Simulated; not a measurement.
ThAs (zincblende structure): a workflow

The computed numbers are results of PBE, scalar-relativistic (no spin polarisation) in a plane-wave PAW code at 420 eV, 10×10×10 k-mesh, Gaussian smearing of 0.05 eV; PAW files: the program's generated set soft_2.

This is a trial structure; measured cells of the compound in the Crystallography Open Database are in space group Fm-3m (rock salt).

The first cell:

```
Th As
1.0
     0.00000    3.40017    3.40017
     3.40017    0.00000    3.40017
     3.40017    3.40017    0.00000
Th As
1 1
Direct
  0.00000 0.00000 0.00000
  0.25000 0.25000 0.25000
```

The first steps of the search for zero pressure:

| run | level | k-mesh | kind | V (Å³/atom) | P (GPa) | gap on the mesh (eV) |
| --- | --- | --- | --- | --- | --- | --- |
| 1 | PBE | 10×10×10 | fixed cell | 39.31 | -4.0 | metal |

Q: At which volume does PBE reach zero pressure?

A: 36.40 Å³/atom, about 7.4 % under the start.

The steps that followed:

| run | level | k-mesh | kind | V (Å³/atom) | P (GPa) | E − E(final) (meV/atom) | gap on the mesh (eV) |
| --- | --- | --- | --- | --- | --- | --- | --- |
| 2 | PBE | 10×10×10 | fixed cell | 38.27 | -2.7 | 16.9 | metal |
| 3 | PBE | 10×10×10 | fixed cell | 36.40 | 0.0 | 0.0 | metal |

The final structure (symmetry read at 0.01 Å). It takes space group F-43m (No. 216, cubic). The conventional cell has a = 6.628 Å, b = 6.628 Å, c = 6.628 Å, α = 90.00°, β = 90.00°, γ = 90.00°. Th (site symmetry -43m) has 4 As at 2.87 Å as nearest neighbours. As (site symmetry -43m) has 4 Th at 2.87 Å as nearest neighbours. (Shells end 15 % past the nearest neighbour.)

- At the final geometry the gap, band path included, is zero (metallic).
- The equation of state gives B0 = 61 GPa and B0′ = 4.3.
- Against the elements' standard states, run alike and uncorrected, the formation energy is -0.57 eV/atom.

**Why it comes out so.**

With 27 valence electrons in the calculation's cell and no magnetic order, the bands, two electrons each, can't all be full or empty: band theory demands a metal. (Only strong correlation, outside this picture, could make a Mott insulator of it.) A formal count (Th⁴⁺, As³⁻) leaves 1 electron a formula unit beyond the anions' closed shells. It goes into the bands above the anion p states, which fits the metal found.

For elements this heavy, spin–orbit coupling would shift levels and gaps; it isn't included here. Spin polarisation wasn't tried.

Run times: 11 of the runs behind this (PBE single point; inputs of 2 atoms) took 4.6 to 35 s of wall time each (median 5.2 s), on 2 threads (processor not recorded). The program was a development build.
